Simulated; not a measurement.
The cell below belongs to a search over invented structures; it isn't taken from experiment.

Input and command of a plane-wave DFT calculation:

```yaml
crystal:
  lattice:
    - [4.5331765267, 0.0, 0.0]
    - [0.0, 4.5331765267, 0.0]
    - [0.0, 0.0, 12.9236894853]
  atoms:
    - { symbol: Mg, position: [0.0, 0.0, 0.7566255723] }
    - { symbol: Mg, position: [0.5, 0.5, 0.5] }
    - { symbol: Mg, position: [0.0, 0.0, 0.2433744277] }
    - { symbol: Zn, position: [0.5, 0.5, 0.0] }
    - { symbol: Te, position: [0.5, 0.0, 0.628343849] }
    - { symbol: Te, position: [0.0, 0.5, 0.371656151] }
    - { symbol: Te, position: [0.5, 0.0, 0.1148636785] }
    - { symbol: Te, position: [0.0, 0.5, 0.8851363215] }
basis:
  ecutwfc: 420
kpoints:
  mp_grid: { grid: [6, 6, 2] }
hamiltonian:
  xc: pbe
scf:
  occupations: { method: fixed }
output:
  forces: true
  stress: true
  eigenvalues: true
relax:
  adjacent_minimum: "off"
  f_tol: 0.001
  max_steps: 60
  cell: { stress_tol: 0.01 }
```

```bash
dft run input.yaml --threads 1 --pin off --max-ram 2560MiB --backend cpu --events-out ev --progress --plain --runs-dir out
```

Processor: Intel(R) Xeon(R) 6975P-C (Granite Rapids), 1 thread, on a host shared with other jobs.

Question: Estimate time, memory and problem size.

Answer: About 62 s, peak memory 0.66 GiB. It solves 64 bands at 20 k points (after reduction by symmetry) with about 5179 plane waves (on the last cell), in 27 SCF iterations over 4 ionic steps.
